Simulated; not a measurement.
BeF2 (fluorite), relaxed with r2SCAN: 7 runs in a PAW code, each a construction of maximally localised Wannier functions. Space group Fm-3m (No. 225), cubic; conventional cell a = 4.522 Å, 7.71 Å³ an atom. Be has 8 F at 1.96 Å; F has 4 Be at 1.96 Å. The cell comes from a prototype generator: it can be a known phase or a hypothetical one. Spin polarisation is off.

```
CELL_PARAMETERS angstrom
0.00000 2.26098 2.26098
2.26098 0.00000 2.26098
2.26098 2.26098 0.00000
ATOMIC_POSITIONS crystal
Be 0.00000 0.00000 0.00000
F 0.25000 0.25000 0.25000
F 0.75000 0.75000 0.75000
```

Windows count from the top of the filled bands; a dash means that no such window was set (without an outer window there is no disentanglement). Rows marked drawn have settings drawn at random (some not listed).

```json
{"functional": "PBE", "SCF mesh": "8×8×8", "trial orbitals": "F s, F p", "functions": "8", "mesh": "6×6×6", "window (eV)": "–", "frozen (eV)": "–", "settings": "chosen", "Ω total (Å²)": "3.46", "Ω invariant (Å²)": "2.91", "largest spread (Å²)": "0.43", "least projectability": "0.97", "interpolation miss of the model's filled bands (eV, to the nearest computed level)": "0.003"}
{"functional": "PBE", "SCF mesh": "8×8×8", "trial orbitals": "F s, F p", "functions": "8", "mesh": "4×4×4", "window (eV)": "–", "frozen (eV)": "–", "settings": "chosen", "Ω total (Å²)": "3.37", "Ω invariant (Å²)": "2.83", "largest spread (Å²)": "0.42", "least projectability": "0.97", "interpolation miss of the model's filled bands (eV, to the nearest computed level)": "0.024"}
{"functional": "PBE", "SCF mesh": "8×8×8", "trial orbitals": "F s, F p", "functions": "8", "mesh": "8×8×8", "window (eV)": "–", "frozen (eV)": "–", "settings": "chosen", "Ω total (Å²)": "3.49", "Ω invariant (Å²)": "2.94", "largest spread (Å²)": "0.44", "least projectability": "0.97", "interpolation miss of the model's filled bands (eV, to the nearest computed level)": "0.001"}
{"functional": "PBE", "SCF mesh": "8×8×8", "trial orbitals": "F p", "functions": "6", "mesh": "6×6×6", "window (eV)": "–", "frozen (eV)": "–", "settings": "drawn", "Ω total (Å²)": "3.53", "Ω invariant (Å²)": "3.51", "largest spread (Å²)": "0.59", "least projectability": "0.90", "interpolation miss of the model's filled bands (eV, to the nearest computed level)": "0.003"}
{"functional": "r2SCAN", "SCF mesh": "8×8×8", "trial orbitals": "F s, F p", "functions": "8", "mesh": "6×6×6", "window (eV)": "–", "frozen (eV)": "–", "settings": "chosen", "Ω total (Å²)": "3.37", "Ω invariant (Å²)": "2.82", "largest spread (Å²)": "0.42", "least projectability": "0.97", "interpolation miss of the model's filled bands (eV, to the nearest computed level)": "0.002"}
{"functional": "r2SCAN", "SCF mesh": "8×8×8", "trial orbitals": "F p", "functions": "6", "mesh": "6×6×6", "window (eV)": "–", "frozen (eV)": "–", "settings": "chosen", "Ω total (Å²)": "3.43", "Ω invariant (Å²)": "3.41", "largest spread (Å²)": "0.57", "least projectability": "0.91", "interpolation miss of the model's filled bands (eV, to the nearest computed level)": "0.002"}
{"functional": "HSE06", "SCF mesh": "6×6×6", "trial orbitals": "F s, F p", "functions": "8", "mesh": "6×6×6", "window (eV)": "–", "frozen (eV)": "–", "settings": "chosen", "Ω total (Å²)": "3.36", "Ω invariant (Å²)": "2.81", "largest spread (Å²)": "0.42", "least projectability": "0.97", "interpolation miss of the model's filled bands (eV, to the nearest computed level)": "–"}
```

A dash in the last column means that the miss wasn't evaluated.

For F s, F p with PBE the spread goes 3.37 Å² (4×4×4), 3.46 Å² (6×6×6), 3.49 Å² (8×8×8): finite differences on a coarse mesh understate it.

Run times: 7 timed runs behind this (inputs of 3 atoms) needed 0.51 to 18 s of wall time each (median 0.96 s), on 4 threads of Arm Neoverse V2. Launch command: `dft run input.yaml --threads 4 --pin off --max-ram 3686MiB --backend cpu --events-out ev --progress --plain --runs-dir out`. The hosts were shared with other jobs. The program was a development build.
